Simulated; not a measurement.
Below is a relaxed structure of In₂Ge₂O₃. The cell was found from a proposed guess, not taken from experiment.

These are results of an electronic-structure code, DFT PBE, scalar-relativistic, plane waves, PAW, not measurements. Cutoff 420 eV, Γ-centred mesh, Gaussian smearing, no spin polarisation.

```yaml
crystal:
  lattice:
    - [-4.33501, 4.33501, 4.33501]
    - [4.33501, -4.33501, 4.33501]
    - [4.33501, 4.33501, -4.33501]
  atoms:
    - { symbol: In, position: [0.00000, 0.53835, 0.50000] }
    - { symbol: In, position: [0.50000, 0.00000, 0.53835] }
    - { symbol: In, position: [0.96165, 0.96165, 0.96165] }
    - { symbol: In, position: [0.53835, 0.50000, 0.00000] }
    - { symbol: Ge, position: [0.37380, 0.37380, 0.37380] }
    - { symbol: Ge, position: [0.12620, 0.50000, 0.00000] }
    - { symbol: Ge, position: [0.00000, 0.12620, 0.50000] }
    - { symbol: Ge, position: [0.50000, 0.00000, 0.12620] }
    - { symbol: O, position: [0.08180, 0.25000, 0.33180] }
    - { symbol: O, position: [0.25000, 0.33180, 0.08180] }
    - { symbol: O, position: [0.33180, 0.08180, 0.25000] }
    - { symbol: O, position: [0.16820, 0.41820, 0.75000] }
    - { symbol: O, position: [0.41820, 0.75000, 0.16820] }
    - { symbol: O, position: [0.75000, 0.16820, 0.41820] }
```

Energies over the elements count from the elements' standard structures at the same level (O₂ as a molecule), with no fitted energy shifts.

**Question.** What space group does it have?

**Answer.** I2_13 (No. 199). Conventional cell: a = 8.670 Å. In is surrounded by 3 O at 2.50 Å; Ge is surrounded by 3 O at 1.94 Å; O is surrounded by 2 Ge at 1.94 Å and 2 In at 2.50 Å.

**Question.** How far does it lie from the elements in energy?

**Answer.** −0.955 eV/atom. Whether it is stable depends on the other phases of the system, which aren't compared here.

**Question.** Is it a metal?

**Answer.** No, the gap on the 6×6×6 mesh is 1.03 eV.

The last run used a 6×6×6 mesh for its 14-atom cell and Gaussian smearing of 0.02 eV. Kohn–Sham gaps at this level usually fall short of measured ones. A later test with randomly moved atoms came back to the same energy, though modes that don't fit the test's cell weren't probed.

Of two of the runs behind this (PBE cell relaxation; inputs of 14 atoms), the shorter took 25 s of wall time and the longer 66 s, on one thread of AMD EPYC 9R45 (Zen 5). Launch command: `dft run input.yaml --threads 1 --pin off --max-ram 2560MiB --backend cpu --events-out ev --progress --plain --runs-dir out`. The hosts were shared, so the times are rough. The program was a development build.
